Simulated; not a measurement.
**armchair SiC nanoribbon (N = 4, H edges): bands under strain**

What gap, if any, does the armchair SiC nanoribbon (N = 4, H edges) have, and how does it change under strain?

Program: an electronic-structure code. Level of theory: DFT PBE, plane waves, PAW; relaxation of a wire's period, in the first sound run; inputs show where later runs differ. Results are calculated unless marked as measured.

## Step 1: Starting point

The cell holds 12 atoms: 4 Si, 4 C and 4 H. Cell: a = 14.110 Å, b = 7.000 Å, c = 5.370 Å, α = 90.0°, β = 90.0°, γ = 90.0°. Vacuum lies along a and b. The structure's axis is c.

## Step 2: The relaxed wire

Band widths follow the bond lengths, so the wire is relaxed first. The atoms and the third cell vector are free; the box across stays fixed as vacuum. A Fermi-Dirac smearing is set since the result may be a metal. The pressure printed is a third of the stress's trace over the whole box, vacuum included; only the stress along the axis is relaxed.

input.yaml

```yaml
crystal:
  lattice:
    - [14.11, 0.0, 0.0]
    - [0.0, 7.0, 0.0]
    - [0.0, 0.0, 5.37]
  atoms:
    - { symbol: Si, position: [0.335205958, 0.5, 0.0] }
    - { symbol: Si, position: [0.554934587, 0.5, 0.0] }
    - { symbol: C, position: [0.335205958, 0.5, 0.333333333] }
    - { symbol: C, position: [0.554934587, 0.5, 0.333333333] }
    - { symbol: H, position: [0.751953832, 0.5, 0.367783985] }
    - { symbol: H, position: [0.269532877, 0.5, 0.432960894] }
    - { symbol: Si, position: [0.445070273, 0.5, 0.5] }
    - { symbol: Si, position: [0.664798901, 0.5, 0.5] }
    - { symbol: C, position: [0.445070273, 0.5, 0.833333333] }
    - { symbol: C, position: [0.664798901, 0.5, 0.833333333] }
    - { symbol: H, position: [0.248051028, 0.5, 0.867783985] }
    - { symbol: H, position: [0.730471983, 0.5, 0.932960894] }
kpoints:
  mp_grid: { grid: [1, 1, 15] }
scf:
  occupations: { method: fermi_dirac, width: 0.05 }
hamiltonian:
  xc: pbe
relax:
  cell: { fix: [a, b, alpha, beta, gamma] }
  max_steps: 45
  f_tol: 0.03
```

Command:

```sh
$ dft run input.yaml --threads 4 --pin off --max-ram 16384MiB --backend cpu --events-out ev --progress --plain --runs-dir out
```

Numbers of over 12 decimals in the logs are rounded to 6 here.

Log:

```text
Engine: dft, aarch64-unknown-linux-gnu
Pseudopotentials: kind: paw
Pseudopotential: Si, paw, valence charge 4, recommended cutoff 420 eV (normal), Si.paw
Pseudopotential: C, paw, valence charge 4, recommended cutoff 420 eV (normal), C.paw
Pseudopotential: H, paw, valence charge 1, recommended cutoff 420 eV (normal), H.paw
Functional definition: PBE
  parameter kappa = 0.804
  parameter beta = 0.066725
  exchange = pbe_x(kappa = kappa, mu = beta*pi^2/3)
  correlation = pbe_c(beta = beta)
Crystal: 12 atoms, lattice volume = 530.395 Å³
Basis set: ecut = 420 eV, 10377 PW (Γ), exchange–correlation on 192×96×72 points (8 copies of the dense FFT grid, shifted against one another)
Bands: 30, of which v1, the nominal top of the filled ones, is band 18 counted from 1 (17 counted from 0)
Symmetry: 4 space group operations
Space group: Pmc21 (ITA 26), of the structure as read, at distance tolerance 8.1e-5 Å
k-points: 8 of 15 (time reversal used)
Non-local potential: Si, projectors of the file, l = 0: 2, l = 1: 2, l = 2: 2
Non-local potential: C, projectors of the file, l = 0: 2, l = 1: 2, l = 2: 1
Non-local potential: H, projectors of the file, l = 0: 2, l = 1: 1
PAW form: soft (Blöchl's): semilocal exchange-correlation on the pseudo side does not see the compensation charge
PAW one-centre angular grid: Si, 110 points (default); XC on 64 Gauss nodes
PAW one-centre angular grid: C, 110 points (default); XC on 64 Gauss nodes
PAW one-centre angular grid: H, 110 points (default); XC on 64 Gauss nodes
Initial density: superposition of atomic densities (neutral atoms: chi_scale 0, normalization atom), corrected by the library's trained network
Initial wavefunctions: pseudopotential atomic-orbital guess
Functional: x = pbe(κ = 0.804, μ = 0.219515), c = pbe(β = 0.066725)
SCF iter   1: F=—  HF=-3606.850617 eV  |F-HF|=—  |Δ(HF+E_count)|=         —  Δρ=1.90e-3  dr2=2.77e-2  ethr=1.77e-3  ⟨swp⟩=8.0  Hψ=1485  notcnv=0  defer=9
preconditioner: auto → Resta (q_TF=auto, 1.743 Å⁻¹)  ε∞=1.9  [insulator: Δε(μ)=2.308 eV  Ē_g=10.128 eV  σ=0.050 eV  W_gap=1.00  n_scr=50 (ndim 8)  ℏωp=9.7 eV  f_vac=0.605  D(μ)=0.00/eV (n_scr^D=0)  ε∞_Penn≈1.9  vacuum switching on, ρ_ref=7.4e-3 e/Å³]
SCF iter   2: F=—  HF=-3606.861300 eV  |F-HF|=—  |Δ(HF+E_count)|=   1.07e-2  Δρ=1.03e-3  dr2=7.40e-3  ethr=7.70e-5  ⟨swp⟩=2.1  Hψ=435  notcnv=0  defer=44
SCF iter   3: F=—  HF=-3606.865566 eV  |F-HF|=—  |Δ(HF+E_count)|=   4.27e-3  Δρ=5.45e-4  dr2=2.55e-3  ethr=2.06e-5  ⟨swp⟩=2.2  Hψ=374  notcnv=0  defer=44
SCF iter   4: F=—  HF=-3606.866311 eV  |F-HF|=—  |Δ(HF+E_count)|=   7.44e-4  Δρ=1.08e-4  dr2=8.21e-5  ethr=7.07e-6  ⟨swp⟩=2.9  Hψ=390  notcnv=0  defer=44
SCF iter   5: F=—  HF=-3606.866762 eV  |F-HF|=—  |Δ(HF+E_count)|=   4.51e-4  Δρ=4.12e-5  dr2=9.03e-6  ethr=2.28e-7  ⟨swp⟩=2.9  Hψ=383  notcnv=0  defer=44
SCF iter   6: F=—  HF=-3606.866768 eV  |F-HF|=—  |Δ(HF+E_count)|=   6.06e-6  Δρ=1.36e-5  dr2=1.22e-6  ethr=2.51e-8  ⟨swp⟩=2.1  Hψ=322  notcnv=0  defer=44
SCF iter   7: F=—  HF=-3606.866768 eV  |F-HF|=—  |Δ(HF+E_count)|=   8.67e-7  Δρ=5.10e-6  dr2=1.90e-7  ethr=3.40e-9  ⟨swp⟩=2.0  Hψ=340  notcnv=0  defer=44
SCF iter   8: F=-3606.866769 eV  HF=-3606.866768 eV  |F-HF|=1.76e-8  |Δ(HF+E_count)|=   3.10e-8  Δρ=1.17e-6  dr2=4.29e-9  ethr=2.78e-10  ⟨swp⟩=5.0  Hψ=778  notcnv=0
SCF 1 converged in 8 iterations: F = -3606.866769 eV  dr2 = 4.29e-9
  greatest PAW one-centre occupation: 0.652 electrons in one spin orbital (limit 2), on the C atom at site 9 (counted from 0), in its partial waves of l = 0
relax step   1: F+E_penalty+E_count = -3606.86676850 eV  Δ(F+E_penalty+E_count) = +0.000e0 eV  max|allowed force component| = 1.905e0 eV/Å  Δτ_max = 0.0000 Å  P = +0.163 GPa  Ω = 530.395 Å³  fix = [a, b, alpha, beta, gamma]  reactions: a +0.550, b +0.262 GPa  (8 SCF iters, dr2 threshold 1.00e-7 eV, accepted)
Crystal: 12 atoms, lattice volume = 533.774 Å³
Basis set: ecut = 420 eV, 10423 PW (Γ), exchange–correlation on 192×96×72 points (8 copies of the dense FFT grid, shifted against one another)
Initial density: handed on by an earlier stage of this run
Initial wavefunctions: those handed on with the density
iter 1 solved again at ethr=7.78e-5 eV; its pass at ethr=3.10e-3 eV (dr2=2.80e-2 eV) is discarded
SCF iter   1: F=—  HF=-3607.049860 eV  |F-HF|=—  |Δ(HF+E_count)|=         —  Δρ=2.85e-3  dr2=2.83e-2  ethr=7.78e-5  ⟨swp⟩=3.0  Hψ=1429  notcnv=0
preconditioner: auto → Resta (q_TF=auto, 1.741 Å⁻¹)  ε∞=1.9  [insulator: Δε(μ)=2.393 eV  Ē_g=10.110 eV  σ=0.050 eV  W_gap=1.00  n_scr=50 (ndim 8)  ℏωp=9.6 eV  f_vac=0.607  D(μ)=0.00/eV (n_scr^D=0)  ε∞_Penn≈1.9  vacuum switching on, ρ_ref=7.4e-3 e/Å³]
SCF iter   2: F=—  HF=-3607.044736 eV  |F-HF|=—  |Δ(HF+E_count)|=   5.12e-3  Δρ=1.31e-3  dr2=5.42e-3  ethr=7.78e-5  ⟨swp⟩=2.0  Hψ=354  notcnv=0
SCF iter   3: F=—  HF=-3607.044503 eV  |F-HF|=—  |Δ(HF+E_count)|=   2.32e-4  Δρ=4.23e-4  dr2=1.29e-3  ethr=1.51e-5  ⟨swp⟩=3.0  Hψ=414  notcnv=0
SCF iter   4: F=—  HF=-3607.044292 eV  |F-HF|=—  |Δ(HF+E_count)|=   2.12e-4  Δρ=1.29e-4  dr2=1.20e-4  ethr=3.59e-6  ⟨swp⟩=2.2  Hψ=362  notcnv=0
SCF iter   5: F=—  HF=-3607.044694 eV  |F-HF|=—  |Δ(HF+E_count)|=   4.02e-4  Δρ=2.94e-5  dr2=4.28e-6  ethr=3.35e-7  ⟨swp⟩=2.2  Hψ=341  notcnv=0
SCF iter   6: F=-3607.044696 eV  HF=-3607.044696 eV  |F-HF|=2.99e-7  |Δ(HF+E_count)|=   2.23e-6  Δρ=1.08e-5  dr2=6.58e-7  ethr=3.33e-9  ⟨swp⟩=5.0  Hψ=814  notcnv=0
SCF 2 converged in 6 iterations: F = -3607.044696 eV  dr2 = 6.58e-7
relax step   2: F+E_penalty+E_count = -3607.04469575 eV  Δ(F+E_penalty+E_count) = -1.779e-1 eV  max|allowed force component| = 7.860e-1 eV/Å  Δτ_max = 0.0513 Å  P = +0.033 GPa  Ω = 533.774 Å³  energy of the carried Pulay correction = -1.236e-3 eV  fix = [a, b, alpha, beta, gamma]  reactions: a +0.191, b +0.252 GPa  (6 SCF iters, dr2 threshold 1.20e-6 eV, accepted)
Crystal: 12 atoms, lattice volume = 534.682 Å³
Basis set: ecut = 420 eV, 10451 PW (Γ), exchange–correlation on 192×96×72 points (8 copies of the dense FFT grid, shifted against one another)
iter 1 solved again at ethr=3.98e-5 eV; its pass at ethr=3.10e-3 eV (dr2=1.43e-2 eV) is discarded
SCF iter   1: F=—  HF=-3607.080158 eV  |F-HF|=—  |Δ(HF+E_count)|=         —  Δρ=1.95e-3  dr2=1.48e-2  ethr=3.98e-5  ⟨swp⟩=3.4  Hψ=1210  notcnv=0
preconditioner: auto → Resta (q_TF=auto, 1.740 Å⁻¹)  ε∞=1.9  [insulator: Δε(μ)=2.495 eV  Ē_g=10.145 eV  σ=0.050 eV  W_gap=1.00  n_scr=50 (ndim 8)  ℏωp=9.6 eV  f_vac=0.606  D(μ)=0.00/eV (n_scr^D=0)  ε∞_Penn≈1.9  vacuum switching on, ρ_ref=7.5e-3 e/Å³]
SCF iter   2: F=—  HF=-3607.077403 eV  |F-HF|=—  |Δ(HF+E_count)|=   2.75e-3  Δρ=8.30e-4  dr2=2.47e-3  ethr=3.98e-5  ⟨swp⟩=2.0  Hψ=340  notcnv=0
SCF iter   3: F=—  HF=-3607.077269 eV  |F-HF|=—  |Δ(HF+E_count)|=   1.34e-4  Δρ=4.12e-4  dr2=7.12e-4  ethr=6.86e-6  ⟨swp⟩=2.0  Hψ=347  notcnv=0
SCF iter   4: F=—  HF=-3607.077622 eV  |F-HF|=—  |Δ(HF+E_count)|=   3.53e-4  Δρ=9.68e-5  dr2=4.17e-5  ethr=1.98e-6  ⟨swp⟩=2.2  Hψ=363  notcnv=0
SCF iter   5: F=—  HF=-3607.077627 eV  |F-HF|=—  |Δ(HF+E_count)|=   4.57e-6  Δρ=2.45e-5  dr2=3.46e-6  ethr=1.16e-7  ⟨swp⟩=2.5  Hψ=395  notcnv=0
SCF iter   6: F=-3607.077627 eV  HF=-3607.077627 eV  |F-HF|=7.19e-8  |Δ(HF+E_count)|=   6.48e-8  Δρ=8.75e-6  dr2=3.77e-7  ethr=3.33e-9  ⟨swp⟩=5.0  Hψ=787  notcnv=0
SCF 3 converged in 6 iterations: F = -3607.077627 eV  dr2 = 3.77e-7
  greatest PAW one-centre occupation: 0.654 electrons in one spin orbital (limit 2), on the C atom at site 9 (counted from 0), in its partial waves of l = 0
relax step   3: F+E_penalty+E_count = -3607.07762691 eV  Δ(F+E_penalty+E_count) = -3.293e-2 eV  max|allowed force component| = 8.181e-2 eV/Å  Δτ_max = 0.0297 Å  P = +0.112 GPa  Ω = 534.682 Å³  energy of the carried Pulay correction = -1.567e-3 eV  fix = [a, b, alpha, beta, gamma]  reactions: a +0.039, b +0.246 GPa  (6 SCF iters, dr2 threshold 1.20e-6 eV, accepted)
[...]
relax step   4: F+E_penalty+E_count = -3607.07815633 eV  Δ(F+E_penalty+E_count) = -5.294e-4 eV  max|allowed force component| = 1.563e-2 eV/Å  Δτ_max = 0.0037 Å  P = +0.083 GPa  Ω = 534.710 Å³  energy of the carried Pulay correction = -1.577e-3 eV  fix = [a, b, alpha, beta, gamma]  reactions: a +0.003, b +0.246 GPa  (5 SCF iters, dr2 threshold 4.18e-7 eV, accepted)
Basis set: ecut = 420 eV, 10451 PW (Γ), exchange–correlation on 192×96×80 points (8 copies of the dense FFT grid, shifted against one another)
Initial wavefunctions: pseudopotential atomic-orbital guess (no wavefunctions were taken with the density)
iter 1 solved again at ethr=2.28e-6 eV; its pass at ethr=3.10e-3 eV (dr2=8.20e-4 eV) is discarded
SCF iter   1: F=—  HF=-3607.079114 eV  |F-HF|=—  |Δ(HF+E_count)|=         —  Δρ=3.67e-5  dr2=4.25e-7  ethr=2.28e-6  ⟨swp⟩=4.2  Hψ=2157  notcnv=0
eigensolver tolerance schedule: the retry pair's looser diagonalisation over-reported the residual by 1929.75 of it (diagonalisation noise at an unbounded share of the residual, at the tolerance the schedule requests for it); recorded, not acted on — ethr = c·dr2/N_el stays at c = 1.0e-1
preconditioner: auto → Resta (q_TF=auto, 1.740 Å⁻¹)  ε∞=1.9  [insulator: Δε(μ)=2.478 eV  Ē_g=10.141 eV  σ=0.050 eV  W_gap=1.00  n_scr=50 (ndim 8)  ℏωp=9.6 eV  f_vac=0.605  D(μ)=0.00/eV (n_scr^D=0)  ε∞_Penn≈1.9  vacuum switching on, ρ_ref=7.5e-3 e/Å³]
SCF iter   2: F=—  HF=-3607.079566 eV  |F-HF|=—  |Δ(HF+E_count)|=   4.52e-4  Δρ=1.84e-5  dr2=1.04e-7  ethr=1.18e-9  ⟨swp⟩=3.1  Hψ=479  notcnv=0
SCF iter   3: F=—  HF=-3607.079791 eV  |F-HF|=—  |Δ(HF+E_count)|=   2.25e-4  Δρ=3.18e-6  dr2=4.89e-8  ethr=2.88e-10  ⟨swp⟩=2.5  Hψ=409  notcnv=0
SCF iter   4: F=—  HF=-3607.079795 eV  |F-HF|=—  |Δ(HF+E_count)|=   4.33e-6  Δρ=9.18e-7  dr2=1.71e-9  ethr=1.36e-10  ⟨swp⟩=2.0  Hψ=356  notcnv=0
SCF iter   5: F=—  HF=-3607.079796 eV  |F-HF|=—  |Δ(HF+E_count)|=   9.08e-7  Δρ=2.42e-7  dr2=3.33e-10  ethr=4.76e-12  ⟨swp⟩=3.0  Hψ=402  notcnv=0
SCF iter   6: F=-3607.079796 eV  HF=-3607.079796 eV  |F-HF|=9.08e-9  |Δ(HF+E_count)|=   4.21e-9  Δρ=1.04e-7  dr2=7.83e-11  ethr=1.00e-12  ⟨swp⟩=5.6  Hψ=814  notcnv=0
SCF 5 converged in 6 iterations: F = -3607.079796 eV  dr2 = 7.83e-11
relax step   5: F+E_penalty+E_count = -3607.07979619 eV  Δ(F+E_penalty+E_count) = -1.640e-3 eV  max|allowed force component| = 1.623e-2 eV/Å  Δτ_max = 0.0000 Å  P = +0.085 GPa  Ω = 534.710 Å³  fix = [a, b, alpha, beta, gamma]  reactions: a +0.002, b +0.249 GPa  stress off target by 5.65e-3 GPa on what of the cell is left free  SCF on the basis re-selected at this cell (its energy is not comparable with the rows above)  (6 SCF iters)
basis re-selected at this cell: Δ(F+E_penalty+E_count) = -1.640e-3 eV, ΔP = +0.002 GPa vs the last step (what re-selecting the basis moved, of the pressure what is left beyond the Pulay correction that the steps carried, after the strain that the cell walked since its last selection, with what the two solves' SCF thresholds leave and, on support functions, any second-order correction that the steps lacked; it is no measure of the basis error at this ecutwfc). The dense FFT grid was sized anew with the basis: this SCF ran on 96×48×40 points, the steps before it on 96×48×36, so part of this shift can come from that change (see relax.cell in the input reference). [rest of the remark cut]
SCF converged after 6 iterations
Free energy (F): -3607.079796 eV
Harris-Foulkes:  -3607.079796 eV  (|F-HF|=9.08e-9)
Internal energy: -3607.079796 eV  (E = F + TS)
E sigma→0 (E₀):  -3607.079796 eV
Fermi energy:    -1.335003 eV
--- Per-component energies (eV) ---
  E_band       = -290.284198
  E_kinetic    = 577.103017
  E_local      = -4077.865229  (includes V_loc(G=0)·N_el)
  E_nonlocal   = 218.181880
  E_hartree    = 1750.237179
  E_xc         = -447.397334
  E_vxc        = -468.820278  (∫ρ·V_xc dr)
  E_paw        = -2450.477357  (= ΣΔE_a)
  E_vpaw       = -39.353338  (= ΣTr[D̂ρ^β])
  E_aug_tail   = -0.005088  (compensation charges beyond the density's cutoff)
  E_ewald      = 823.143136
  E_smearing   = -0.000000  (= −TS)
  E_closure    = 0.000000  (closes the sum)
  Σ components = -3607.079796   (vs F -3607.079796, Δ=0.00e0)
--- Forces (eV/Å), atoms counted from 1 ---
  atom   1  Si     0.00049976     0.00000000    -0.00470266
  atom   2  Si     0.00521459     0.00000000    -0.00513631
  atom   3  C      0.00577938    -0.00000000     0.01622779
  atom   4  C     -0.00134909    -0.00000000     0.00218508
  atom   5  H      0.00094641    -0.00000000     0.00169056
  atom   6  H     -0.00361547     0.00000000    -0.01026379
  atom   7  Si    -0.00521459     0.00000000    -0.00513631
  atom   8  Si    -0.00049976     0.00000000    -0.00470266
  atom   9  C      0.00134909    -0.00000000     0.00218508
  atom  10  C     -0.00577938    -0.00000000     0.01622779
  atom  11  H     -0.00094641    -0.00000000     0.00169056
  atom  12  H      0.00361547     0.00000000    -0.01026379
  max |Σ_I F_I| component: 1.34e-6 eV/Å
--- Stress (GPa, compression-positive) ---
        0.001524      -0.000000      -0.000000
       -0.000000       0.248772       0.000000
       -0.000000       0.000000       0.005651
  P = ⅓ Tr σ = 0.0853 GPa (0.853 kbar)
--- Relaxed structure (4 steps of the walk, 4 accepted, 1 SCFs on fresh bases) ---
  F+E_penalty+E_count = -3607.07979619 eV   max|allowed force component| = 1.623e-2 eV/Å   (the final SCF, on the basis selected at the relaxed cell)
  cell:  # Å, volume = 534.7096 Å³
    - [14.11, 0, 0]
    - [0, 7.0, 0]
    - [0, 0, 5.413684]
  atoms:
    - { symbol: Si, position: [0.340012, 0.5, 0.00835237] }
    - { symbol: Si, position: [0.556272, 0.5, 0.00115031] }
    - { symbol: C, position: [0.336160, 0.5, 0.330645] }
    - { symbol: C, position: [0.553477, 0.5, 0.332752] }
    - { symbol: H, position: [0.751532, 0.5, 0.370480] }
    - { symbol: H, position: [0.267654, 0.5, 0.424033] }
    - { symbol: Si, position: [0.443728, 0.5, 0.501150] }
    - { symbol: Si, position: [0.659988, 0.5, 0.508352] }
    - { symbol: C, position: [0.446523, 0.5, 0.832752] }
    - { symbol: C, position: [0.663840, 0.5, 0.830645] }
    - { symbol: H, position: [0.248468, 0.5, 0.870480] }
    - { symbol: H, position: [0.732346, 0.5, 0.924033] }
```

Run time: 13 s. Hardware: 4 threads of Arm Neoverse V2, shared host; peak memory 0.75 GiB; 45 s of CPU time.

Relaxation path:

```csv
step,energy less that of the first step (eV),largest force component (eV/Å),pressure (GPa),volume (Å³)
1,0.0000,1.9050,0.16,530.39
2,-0.1779,0.7860,0.03,533.77
3,-0.2109,0.0818,0.11,534.68
4,-0.2114,0.0156,0.08,534.71
5*,-0.2130,0.0162,0.09,534.71
```

Relaxation steps marked * repeat the geometry before them on a plane-wave basis chosen anew for their cell, so energy and pressure can jump there.

Forces are held to the 4 operations that the run works with; a distortion that breaks them can't arise in this run.

```csv
cell as run,before,after,change
c (Å),5.370,5.414,+0.8 %
```

The atoms that moved most (Å, along periodic axes as changes of fractional coordinates times the final cell, across vacuum about the mean position):

```csv
atom,dx,dy,dz,length
Si1,0.068,0.000,0.045,0.082
Si8,-0.068,0.000,0.045,0.082
H6,-0.026,0.000,-0.048,0.055
H12,0.026,0.000,-0.048,0.055
C4,-0.021,0.000,-0.003,0.021
C9,0.021,0.000,-0.003,0.021
Si7,-0.019,0.000,0.006,0.020
Si2,0.019,0.000,0.006,0.020
```

Numbers from this step:

```
cell length along the wire : 5.414 Å
```

The cell's length comes to 5.414 Å with spin left out.

## Step 3: The perfect wire

This step: DFT PBE, plane waves, PAW; bands of a perfect wire.

At the relaxed period the bands are computed along the axis; those that cross an energy going forward count the channels that a perfect wire would open there.

input.yaml

```yaml
crystal:
  lattice:
    - [14.11, 0.0, 0.0]
    - [0.0, 7.0, 0.0]
    - [0.0, 0.0, 5.4136843865]
  atoms:
    - { symbol: Si, position: [0.340012271, 0.5, 0.008352369] }
    - { symbol: Si, position: [0.556272259, 0.5, 0.001150306] }
    - { symbol: C, position: [0.336159965, 0.5, 0.330644781] }
    - { symbol: C, position: [0.553477416, 0.5, 0.332751556] }
    - { symbol: H, position: [0.751531871, 0.5, 0.370479879] }
    - { symbol: H, position: [0.26765396, 0.5, 0.424032654] }
    - { symbol: Si, position: [0.443727741, 0.5, 0.501150306] }
    - { symbol: Si, position: [0.659987729, 0.5, 0.508352369] }
    - { symbol: C, position: [0.446522584, 0.5, 0.832751556] }
    - { symbol: C, position: [0.663840035, 0.5, 0.830644781] }
    - { symbol: H, position: [0.248468129, 0.5, 0.870479879] }
    - { symbol: H, position: [0.73234604, 0.5, 0.924032654] }
kpoints:
  mp_grid: { grid: [1, 1, 15] }
  band_path: { path: ["Γ", Z], npoints: 90 }
scf:
  occupations: { method: fermi_dirac, width: 0.05 }
hamiltonian:
  xc: pbe
output:
  dos: { e_range: [-5, 4] }
  write_potential: true
  write_density: true
  volumetric_format: npy
```

Log:

```text
[...]
Crystal: 12 atoms, lattice volume = 534.710 Å³
Basis set: ecut = 420 eV, 10451 PW (Γ)
Bands: 30, of which v1, the nominal top of the filled ones, is band 18 counted from 1 (17 counted from 0)
Symmetry: 4 space group operations
[...]
k-points: 8 of 15 (time reversal used)
[...]
SCF iter   1: F=—  HF=-3607.065965 eV  |F-HF|=—  |Δ(HF+E_count)|=         —  Δρ=1.88e-3  dr2=3.10e-2  ethr=1.77e-3  ⟨swp⟩=8.1  Hψ=1512  notcnv=0  defer=10
[...]
SCF iter   8: F=-3607.079853 eV  HF=-3607.079853 eV  |F-HF|=1.21e-8  |Δ(HF+E_count)|=   4.27e-8  Δρ=1.12e-6  dr2=4.00e-9  ethr=2.78e-10  ⟨swp⟩=12.9  Hψ=1129  notcnv=0
SCF 1 converged in 8 iterations: F = -3607.079853 eV  dr2 = 4.00e-9
[...]
NSCF: frozen V_eff on 91 k-points
WARN: The output density's exchange-correlation potential varies sharply where the density is thin. Do not read a vacuum level from v_tot or v_xc, or from such a field of the output density. On a cell that repeats whose density bears no net charge and no dipole along the vacuum's axis use v_es (v_loc + v_h of the components); under efield.dipole_correction with no amplitude use v_es + v_field, which holds any externa [...]
SCF converged after 8 iterations
Free energy (F): -3607.079853 eV
[...]
Internal energy: -3607.079853 eV  (E = F + TS)
E sigma→0 (E₀):  -3607.079853 eV
Fermi energy:    -1.335033 eV
[...]
--- Band table (eV; the first three rows and the last of 8) ---
  k-point 0: bands = [... 14 lower, -4.5137, -4.2420, -2.8088, -2.5465, -0.0663, -0.0638, 0.7235, 1.6403, ... 8 higher]
  k-point 1: bands = [... 14 lower, -4.5330, -4.2277, -2.8852, -2.5666, -0.0685, 0.0247, 0.7381, 1.6604, ... 8 higher]
  k-point 2: bands = [... 14 lower, -4.5988, -4.1856, -3.0863, -2.6267, -0.0690, 0.2601, 0.7840, 1.7193, ... 8 higher]
  k-point 7: bands = [... 14 lower, -4.8518, -4.5998, -3.5400, -3.3677, 0.3563, 0.5463, 1.5406, 1.5752, ... 8 higher]
```

The job ended after 20 s (4 threads; peak memory 1.1 GiB).

The column dr2 measures how far the density is from self-consistency, as an energy; F and HF (Harris–Foulkes) agree once it is small.

Numbers from this step:

| Quantity | Value |
| --- | --- |
| band gap | 2.477 eV |

Electronic bands along the path, in eV, zero at the Fermi level:

```csv
point,band 15,band 16,band 17,band 18,band 19,band 20,band 21,band 22
Γ,-3.18,-2.91,-1.47,-1.21,1.27,1.27,2.06,2.98
halfway,-3.45,-2.72,-2.24,-1.49,1.31,2.15,2.30,2.80
Z,-3.39,-3.39,-2.12,-2.12,1.78,1.78,2.91,2.91
```

The gap is 2.48 eV, with spin left out.

On this path the gap is nearly direct (within 0.01 eV), 2.48 eV, with the valence top at Γ and the conduction bottom between Γ and Z.

[end of part 1 of 3]

[Logs are printed without paths, hosts, clocks, repeated set-up lines and the standing remarks that a program may print on its own settings, such as how far it seeks lower states.]

[Hosts, paths, dates, database ids (printed as entryN), source tags and the programs' standing remarks are cut or masked in the printed files.]
